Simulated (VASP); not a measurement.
# SiGe in VASP: a series of runs

The runs below take SiGe through single point, with PBE+D3(BJ).

All numbers are computed with VASP 6.6.1; they aren't measurements. Logs are shortened: lines on timing, memory, paths and dates and some standing lists are left out, and cuts for length are marked.

### 1 Starting point

The cell holds a slab with vacuum, 2 atoms: a = 3.921 Å, b = 3.921 Å, c = 28.000 Å, α = 90.00°, β = 90.00°, γ = 120.00°.

The cell was built by a generator and needn't be a form met in nature.

### 2 Single point, PBE+D3(BJ)

Input file INCAR:

```
SYSTEM = SiGe
PREC = Accurate
ENCUT = 520
EDIFF = 1E-6
ISMEAR = 0
SIGMA = 0.1
LREAL = .FALSE.
LASPH = .TRUE.
NELM = 100
ALGO = Fast
ISIF = 2
LWAVE = .FALSE.
LCHARG = .FALSE.
LDIPOL = .TRUE.
IDIPOL = 3
DIPOL = 0.5 0.5 0.500
GGA = PE
IVDW = 12
NBANDS = 16
```

Input file KPOINTS:

```
Automatic mesh
0
G
  12 12 1
  0 0 0
```

Input file POSCAR:

```
SiGe
1.0
    3.9205605130      0.0000000000      0.0000000000
   -1.9602802565      3.3953050013      0.0000000000
    0.0000000000      0.0000000000     28.0000000000
Si Ge
1 1
Direct
    0.3333333333      0.6666666667      0.5105039448
    0.6666666667      0.3333333333      0.4894960552
```

Potentials or basis: VASP PAW PBE potentials, release 64 (Si, Ge_d).

Started as:

```
cat potpaw_PBE.64/Si/POTCAR potpaw_PBE.64/Ge_d/POTCAR > POTCAR
mpirun -np 1 vasp_std > vasp.out
```

OUTCAR:

```text
SYSTEM = SiGe
   PREC = Accurate
   ENCUT = 520
   EDIFF = 1E-6
   ISMEAR = 0
   LREAL = .FALSE.
   LASPH = .TRUE.
   NELM = 100
   ISIF = 2
   GGA = PE
   IVDW = 12
 IVDW          = 12

 ion  position               nearest neighbor table
   1  0.333  0.667  0.511-   2 2.34   2 2.34   2 2.34
   2  0.667  0.333  0.489-   1 2.34   1 2.34   1 2.34

  LATTYP: Found a hexagonal cell.
 ALAT       =     3.9205605130
 C/A-ratio  =     7.1418359459

  Lattice vectors:

 A1 = (   3.9205605130,   0.0000000000,   0.0000000000)
 A2 = (  -1.9602802565,   3.3953050013,   0.0000000000)
 A3 = (   0.0000000000,   0.0000000000,  28.0000000000)

Analysis of symmetry for initial positions (statically):
=====================================================================
 Subroutine PRICEL returns:
 Original cell was already a primitive cell.

 Routine SETGRP: Setting up the symmetry group for a
 hexagonal supercell.

 Subroutine GETGRP returns: Found  6 space group operations
 (whereof  6 operations were pure point group operations)
 out of a pool of 24 trial point group operations.

The static configuration has the point symmetry C_3v.

Analysis of symmetry for dynamics (positions and initial velocities):
=====================================================================
 Subroutine PRICEL returns:
 Original cell was already a primitive cell.

 Routine SETGRP: Setting up the symmetry group for a
 hexagonal supercell.

 Subroutine GETGRP returns: Found  6 space group operations
 (whereof  6 operations were pure point group operations)
 out of a pool of 24 trial point group operations.

The dynamic configuration has the point symmetry C_3v.

 Subroutine INISYM returns: Found  6 space group operations
 (whereof  6 operations are pure point group operations),
 and found     1 'primitive' translations

----------------------------------------------------------------------------------------

                                     Primitive cell

  volume of cell :     372.7220

  direct lattice vectors                    reciprocal lattice vectors
     3.920560513  0.000000000  0.000000000     0.255065569  0.147262175  0.000000000
    -1.960280256  3.395305001  0.000000000     0.000000000  0.294524350  0.000000000
     0.000000000  0.000000000 28.000000000     0.000000000  0.000000000  0.035714286

  length of vectors
     3.920560513  3.920560513 28.000000000     0.294524350  0.294524350  0.035714286

  position of ions in fractional coordinates (direct lattice)
     0.333333333  0.666666667  0.510503945
     0.666666667  0.333333333  0.489496055

  ion indices of the primitive-cell ions
   primitive index   ion index
                 1           1
                 2           2

----------------------------------------------------------------------------------------

 KPOINTS: Automatic mesh

Automatic generation of k-mesh.
 Grid dimensions read from file:
 generate k-points for:   12   12    1

 Generating k-lattice:

  Cartesian coordinates                     Fractional coordinates (reciprocal lattice)
     0.021255464  0.012271848  0.000000000     0.083333333  0.000000000  0.000000000
     0.000000000  0.024543696  0.000000000     0.000000000  0.083333333  0.000000000
     0.000000000  0.000000000  0.035714286     0.000000000  0.000000000  1.000000000

  Length of vectors
     0.024543696  0.024543696  0.035714286

  Shift w.r.t. Gamma in fractional coordinates (k-lattice)
     0.000000000  0.000000000  0.000000000

 Subroutine IBZKPT returns following result:
 ===========================================

 Found     19 irreducible k-points:

 Following reciprocal coordinates:
            Coordinates               Weight
  0.000000  0.000000  0.000000      1.000000
  0.083333  0.000000  0.000000      6.000000
  0.166667 -0.000000  0.000000      6.000000
  0.250000  0.000000  0.000000      6.000000
  0.333333  0.000000  0.000000      6.000000
  0.416667  0.000000  0.000000      6.000000
[... 11 lines left out ...]
  0.333333  0.250000  0.000000     12.000000
  0.333333  0.333333  0.000000      2.000000
   k-points           NKPTS =     19   k-points in BZ     NKDIM =     19   number of bands    NBANDS=     16
   number of dos      NEDOS =    301   number of ions     NIONS =      2
   total plane-waves  NPLWV = 189000
   dimension x,y,z NGX =    30 NGY =   30 NGZ =  210
   dimension x,y,z NGXF=    60 NGYF=   60 NGZF=  420
   ions per type =               1   1
   NGX,Y,Z   is equivalent  to a cutoff of  12.72, 12.72, 12.47 a.u.
   NGXF,Y,Z  is equivalent  to a cutoff of  25.44, 25.44, 24.94 a.u.
 SYSTEM =  SiGe
   PREC   = accura    normal or accurate (medium, high low for compatibility)
   ISTART =      0    job   : 0-new  1-cont  2-samecut
   ICHARG =      2    charge: 1-file 2-atom 10-const
   ISPIN  =      1    spin polarized calculation?
   LNONCOLLINEAR =      F non collinear calculations
   LSORBIT =      F    spin-orbit coupling
   LASPH  =      T    aspherical Exc in radial PAW
   ENCUT  =  520.0 eV  38.22 Ry    6.18 a.u.   7.29  7.29 52.06*2*pi/ulx,y,z
   NELM   =    100;   NELMIN=  2; NELMDL= -5     # of ELM steps
   EDIFF  = 0.1E-05   stopping-criterion for ELM
   LREAL  =      F    real-space projection
   EDIFFG = 0.1E-04   stopping-criterion for IOM
   NSW    =      0    number of steps for IOM
   IBRION =     -1    ionic relax: 0-MD 1-quasi-New 2-CG
   NFREE  =      0    steps in history (QN), initial steepest desc. (CG)
   ISIF   =      2    stress and relaxation
   ISYM   =      2    0-nonsym 1-usesym 2-fastsym
   POTIM  = 0.5000    time-step for ionic-motion
   TEBEG  =    0.0;   TEEND  =   0.0 temperature during run
   PSTRESS=    0.0 pullay stress
   NELECT =      18.0000    total number of electrons
   NUPDOWN=      -1.0000    fix difference up-down
   EMIN   =  10.00;   EMAX   =-10.00  energy-range for DOS
   EFERMI =   0.00;   METHOD = LEGACY
   ISMEAR =     0;   SIGMA  =   0.10  broadening in eV -4-tet -1-fermi 0-gaus
   EFERMI_NEDOS =   21; number of points for ismear=-14 and -15
   IALGO  =     68    algorithm
   IMIX   =      4    mixing-type and parameters
     AMIX     =   0.40;   BMIX     =  1.00
     AMIX_MAG =   1.60;   BMIX_MAG =  1.00
  volume/ion in A,a.u.               =     186.36      1257.63
  Fermi-wavevector in a.u.,A,eV,Ry     =   0.596171  1.126599  4.835777  0.355420
  Thomas-Fermi vector in A             =   1.646415
   LORBIT       =      0    0 simple, 1 ext, 2 COOP (PROOUT), +10 PAW based schemes
   GGA     = PE    functional components
   LHFCALC =     F    Hartree Fock is set to
   AEXX    =    0.0000 exact exchange contribution
   IVDW    =    12    specifies the selected vdW correction
   LEPSILON=     F    determine dielectric tensor
   LRPA    =     F    only Hartree local field effects (RPA)
 non-spin polarized calculation
 RMM-DIIS sequential band-by-band and
 Gauss-broadening in eV      SIGMA  =   0.10
  energy-cutoff  :      520.00
  volume of cell :      372.72
 maximum number of plane-waves:     10095
 NGX is ok and might be reduce to    30
   NGX = 15   NGY = 15   NGZ =105

 dipolmoment           0.000000      0.000000     -0.000003 electrons x Angstroem

 number of electron      18.0000007 magnetization

 dipolmoment           0.000000      0.000000      0.007417 electrons x Angstroem

 Free energy of the ion-electron system (eV)
  ---------------------------------------------------
  ext. energy  EPLUGINS =         0.00000000
  ---------------------------------------------------
  free energy    TOTEN  =        -8.76740286 eV

  energy without entropy =       -8.76583673  energy(sigma->0) =       -8.76661979

 E-fermi :  -3.4019     XC(G=0):  -1.6175

 val. band max:       -3.4044788710   @ k =   0.3333   0.3333   0.0000
 cond. band min:      -3.3992721648   @ k =   0.3333   0.3333   0.0000
 fundamental gap:      0.0052067061
 Fermi energy:        -3.4018755176

 k-point     1 :       0.0000    0.0000    0.0000
  band No.  band energies     occupation
      1     -27.8028      2.00000
      2     -27.7710      2.00000
      3     -27.7710      2.00000
      4     -27.7266      2.00000
      5     -27.7266      2.00000
      6     -14.6988      2.00000
[... 8 lines left out ...]
     15       1.1100      0.00000
     16       1.5142      0.00000

 k-point     2 :       0.0833    0.0000    0.0000
  band No.  band energies     occupation
      1     -27.8024      2.00000
      2     -27.7713      2.00000
      3     -27.7710      2.00000
      4     -27.7267      2.00000
      5     -27.7260      2.00000
      6     -14.6196      2.00000
[... 8 lines left out ...]
     15       1.1951      0.00000
     16       1.5691      0.00000

 k-point     3 :       0.1667   -0.0000    0.0000
  band No.  band energies     occupation
      1     -27.8012      2.00000
      2     -27.7720      2.00000
      3     -27.7710      2.00000
      4     -27.7269      2.00000
      5     -27.7243      2.00000
      6     -14.3837      2.00000
[... 8 lines left out ...]
     15       1.4310      0.00000
     16       1.6793      0.00000

 k-point     4 :       0.2500    0.0000    0.0000
  band No.  band energies     occupation
      1     -27.7996      2.00000
      2     -27.7730      2.00000
      3     -27.7711      2.00000
      4     -27.7271      2.00000
      5     -27.7220      2.00000
      6     -13.9986      2.00000
[... 8 lines left out ...]
     15       2.2349      0.00000
     16       2.4184      0.00000
[... 229 lines left out ...]
 k-point    17 :       0.2500    0.2500    0.0000
  band No.  band energies     occupation
      1     -27.7963      2.00000
      2     -27.7744      2.00000
      3     -27.7718      2.00000
      4     -27.7256      2.00000
      5     -27.7196      2.00000
      6     -12.7235      2.00000
[... 8 lines left out ...]
     15       3.3568      0.00000
     16       3.5808      0.00000

 k-point    18 :       0.3333    0.2500    0.0000
  band No.  band energies     occupation
      1     -27.7957      2.00000
      2     -27.7746      2.00000
      3     -27.7721      2.00000
      4     -27.7249      2.00000
      5     -27.7196      2.00000
      6     -12.2018      2.00000
[... 8 lines left out ...]
     15       3.9038      0.00000
     16       4.2462      0.00000

 k-point    19 :       0.3333    0.3333    0.0000
  band No.  band energies     occupation
      1     -27.7954      2.00000
      2     -27.7745      2.00000
      3     -27.7723      2.00000
      4     -27.7241      2.00000
      5     -27.7202      2.00000
      6     -11.9062      2.00000
[... 8 lines left out ...]
     15       3.5585      0.00000
     16       3.7557      0.00000

------------------------ aborting loop because EDIFF is reached ----------------------------------------

 vacuum level on the upper side and lower side of the slab       (xc-potential included)         0.042        -0.057

 Edisp (eV)   -0.34464

 E8    (eV) :    -0.1590

  FORCE on cell =-STRESS in cart. coord.  units (eV):
  Direction    XX          YY          ZZ          XY          YZ          ZX
  --------------------------------------------------------------------------------------
  -------------------------------------------------------------------------------------
  Total      -0.03069    -0.03069    -0.01293     0.00000     0.00000     0.00000
  in kB      -0.13191    -0.13191    -0.05558     0.00000     0.00000     0.00000
  external pressure =       -0.11 kB  Pullay stress =        0.00 kB

 VOLUME and BASIS-vectors are now :
 -----------------------------------------------------------------------------
  energy-cutoff  :      520.00
  volume of cell :      372.72
      direct lattice vectors                 reciprocal lattice vectors
     3.920560513  0.000000000  0.000000000     0.255065569  0.147262175  0.000000000
    -1.960280256  3.395305001  0.000000000     0.000000000  0.294524350  0.000000000
     0.000000000  0.000000000 28.000000000     0.000000000  0.000000000  0.035714286

 POSITION                                       TOTAL-FORCE (eV/Angst)
 -----------------------------------------------------------------------------------
     -0.00000      2.26354     14.29411         0.000000      0.000000     -0.006676
      1.96028      1.13177     13.70589        -0.000000      0.000000      0.006676
 -----------------------------------------------------------------------------------
    total drift:                               -0.000001      0.000001     -0.001719

  FREE ENERGIE OF THE ION-ELECTRON SYSTEM (eV)
  ---------------------------------------------------
  free  energy   TOTEN  =        -9.1120468538 eV

  energy  without entropy=       -9.1104807223  energy(sigma->0) =       -9.11126379

 vacuum level on the upper side and lower side of the slab         1.172         1.071
```

Wall time 2.2 min (1 thread of AMD EPYC 9R45 (Zen 5), shared host); peak memory 0.46 GiB.

What came out:

```yaml
Free_energy: -9.1120 eV
Largest_force: 0.007 eV/Å
Band_gap_on_the_k_mesh: 0.01 eV, direct
Dispersion_energy_per_atom: -0.172 eV
```

Forces in eV/Å, atoms in the order of the input:
```
Si   0.000  0.000 -0.007
Ge   0.000  0.000  0.007
```

Levels at points of the mesh, in eV from the valence-band top:
| k point | band 6 | band 7 | band 8 | band 9 | band 10 | band 11 | band 12 | band 13 |
| --- | --- | --- | --- | --- | --- | --- | --- | --- |
| (0.00, 0.00, 0.00) | -11.29 | -3.28 | -0.79 | -0.79 | 1.28 | 2.42 | 3.53 | 3.53 |
| (0.50, 0.00, 0.00) | -9.18 | -7.22 | -2.31 | -1.09 | 0.67 | 1.46 | 5.54 | 6.41 |

### 3 Single point, PBE+D3(BJ)

Input file INCAR:

```
  ALGO = Normal
  DIPOL = 0.5 0.5 0.500
  EDIFF = 1E-7
  ENCUT = 520
  GGA = PE
  IDIPOL = 3
  ISIF = 2
  ISMEAR = 0
  IVDW = 12
  LASPH = T
  LCHARG = F
  LDIPOL = T
  LREAL = F
  LWAVE = F
  NBANDS = 16
  NELM = 60
  PREC = Accurate
  SIGMA = 0.1
```

Input file KPOINTS:

```
k-points
0
Gamma
  12 12 1
```

Input file POSCAR:

```
SiGe
1.0
    3.9201999949      0.0000000000      0.0000000000
   -1.9600999974      3.3949927835      0.0000000000
    0.0000000000      0.0000000000     28.0000000000
Si Ge
1 1
Direct
    0.3333333333      0.6666666667      0.5082500000
    0.6666666667      0.3333333333      0.4917500000
```

Potentials or basis: VASP PAW PBE potentials, release 64 (Si, Ge_d).

Started as:

```
cat potpaw_PBE.64/Si/POTCAR potpaw_PBE.64/Ge_d/POTCAR > POTCAR
mpirun -np 1 vasp_std > vasp.out
```

OUTCAR:

```text
EDIFF = 1E-7
   ENCUT = 520
   GGA = PE
   ISIF = 2
   ISMEAR = 0
   IVDW = 12
   LASPH = T
   LREAL = F
   NELM = 60
   PREC = Accurate
 IVDW          = 12

 ion  position               nearest neighbor table
   1  0.333  0.667  0.508-   2 2.31   2 2.31   2 2.31
   2  0.667  0.333  0.492-   1 2.31   1 2.31   1 2.31

  LATTYP: Found a hexagonal cell.
 ALAT       =     3.9201999949
 C/A-ratio  =     7.1424927393

  Lattice vectors:

 A1 = (   3.9201999949,   0.0000000000,   0.0000000000)
[... 548 lines left out ...]

 Edisp (eV)   -0.34496

 E8    (eV) :    -0.1591

  FORCE on cell =-STRESS in cart. coord.  units (eV):
  Direction    XX          YY          ZZ          XY          YZ          ZX
  --------------------------------------------------------------------------------------
  -------------------------------------------------------------------------------------
  Total       0.32861     0.32861     0.11725     0.00000     0.00000    -0.00000
  in kB       1.41282     1.41282     0.50408     0.00000     0.00000    -0.00000
  external pressure =        1.11 kB  Pullay stress =        0.00 kB

 VOLUME and BASIS-vectors are now :
 -----------------------------------------------------------------------------
  energy-cutoff  :      520.00
  volume of cell :      372.65
      direct lattice vectors                 reciprocal lattice vectors
     3.920199995  0.000000000  0.000000000     0.255089026  0.147275718  0.000000000
    -1.960099997  3.394992784  0.000000000     0.000000000  0.294551436  0.000000000
     0.000000000  0.000000000 28.000000000     0.000000000  0.000000000  0.035714286

 POSITION                                       TOTAL-FORCE (eV/Angst)
 -----------------------------------------------------------------------------------
     -0.00000      2.26333     14.23100         0.000000      0.000000      0.268914
      1.96010      1.13166     13.76900        -0.000000      0.000000     -0.268914
 -----------------------------------------------------------------------------------
    total drift:                               -0.000001      0.000000     -0.000950

  FREE ENERGIE OF THE ION-ELECTRON SYSTEM (eV)
  ---------------------------------------------------
  free  energy   TOTEN  =        -9.0936713047 eV

  energy  without entropy=       -9.0921045740  energy(sigma->0) =       -9.09288794

 vacuum level on the upper side and lower side of the slab         1.179         1.091
```

OSZICAR:

```text
N       E                     dE             d eps       ncg     rms          rms(c)
DAV:   1     0.875360939157E+02    0.87536E+02   -0.78272E+03   720   0.890E+02
DAV:   2    -0.432413589033E+00   -0.87969E+02   -0.85051E+02   744   0.187E+02
DAV:   3    -0.855508249694E+01   -0.81227E+01   -0.80972E+01   808   0.702E+01
[... 16 lines left out ...]
DAV:  20    -0.874871088872E+01   -0.34476E-05   -0.66608E-08   616   0.647E-04    0.104E-04
DAV:  21    -0.874871249471E+01   -0.16060E-05   -0.19657E-08   592   0.397E-04    0.618E-05
DAV:  22    -0.874871282499E+01   -0.33027E-06   -0.11853E-09   624   0.178E-04    0.243E-05
DAV:  23    -0.874871295321E+01   -0.12822E-06   -0.67049E-10   576   0.117E-04    0.174E-05
DAV:  24    -0.874871297453E+01   -0.21315E-07    0.52623E-11   632   0.705E-05
   1 F= -.90936713E+01 E0= -.90928879E+01  d E =-.156673E-02
```

Wall time 1.8 min (1 thread of AMD EPYC 9R45 (Zen 5), shared host); peak memory 0.47 GiB.

Results:

```yaml
Free_energy: -9.0937 eV
Largest_force: 0.269 eV/Å
Band_gap_on_the_k_mesh: 0.00 eV, direct
Dispersion_energy_per_atom: -0.172 eV
```

Forces in eV/Å, atoms in the order of the input:
```
Si   0.000  0.000  0.269
Ge   0.000  0.000 -0.269
```

Levels at points of the mesh, in eV from the valence-band top:
```csv
k point,band 7,band 8,band 9,band 10,band 11,band 12
"(0.00, 0.00, 0.00)",-3.24,-1.14,-1.14,0.98,2.64,3.31
"(0.50, 0.00, 0.00)",-7.49,-2.64,-1.07,0.70,1.16,5.69
```

Expect the measured gap to be larger: semilocal functionals such as PBE lack the derivative discontinuity.

(Continued in part 2 of 2.)
